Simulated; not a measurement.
## K$_{3}$ScV$_{2}$O$_{8}$, a strained cell with displaced atoms

```
Sc V O K
1.0
     5.80926    0.14026   -0.04247
    -2.78316    4.82740    0.04130
    -0.05507    0.03004    7.55081
Sc V O K
1 2 8 3
Direct
  0.99442 0.99311 0.50148
  0.67088 0.33369 0.74517
  0.34238 0.67000 0.25343
  0.66667 0.33677 0.96425
  0.33763 0.66833 0.03719
  0.34078 0.16433 0.66483
  0.82946 0.17022 0.66553
  0.82739 0.65485 0.66523
  0.16590 0.33928 0.33371
  0.16478 0.82808 0.33306
  0.65920 0.82616 0.33529
  0.67050 0.33417 0.30928
  0.32331 0.66428 0.68985
  0.00086 0.00365 0.99935
```

Single point with PBE, no spin polarisation. Cutoff 420 eV, PAW datasets, 4×4×3 (shifted by 0.5, 0.5, 0 steps) k mesh, fermi-dirac filling (width 0.1 eV).

**Charges.** Bader charges in e: K +0.83 to +0.88, Sc +2.08, V +2.14, O -1.18 to -0.98. In the mean V gives up most and O takes most.
**Contacts.** V–O at 1.63 Å: least valence density 1.69 e/Å³ and ELF 0.39 there. Sc–O at 2.06 Å: least valence density 0.53 e/Å³ and ELF 0.15 there. K–O at 2.60 Å: least valence density 0.15 e/Å³ and ELF 0.04 there, a closed-shell (ionic or weak) contact. These are pseudo-fields; inside the PAW spheres they differ from the all-electron ones.
**Forces.** The largest is on V2: 2.63 eV/Å, components (-2.00, -1.57, 0.64). It makes 75° with the line to a nearest neighbour, O4 at 1.66 Å.
**Electronic structure.** The gap on the k mesh is 3.21 eV; the mesh may miss the band edges, so the true gap of this level can be smaller.
**Stress.** The pressure is 4.0 GPa (compression positive), so with the atoms held at these fractions the cell would first expand; the forces are large, so a full relaxation may end otherwise. The principal stresses 1.0, 3.1, 7.9 GPa differ, so its shape would change too.

Origin: a strained cell with displaced atoms, so it need not be a known compound. Caveats: no spin polarisation, so a magnetic state may lie lower; an odd or shifted mesh can miss the band edges, so this level's true gap may be smaller; atoms or cell far from equilibrium.

Time and hardware: the run behind this (14 atoms in its input) took 2.8 min of wall time on 2 threads (processor not recorded). The command was `dft run input.yaml --threads 2 --pin off --max-ram 2560MiB --backend cpu --events-out ev --progress --plain --runs-dir out`. The program was a development build.
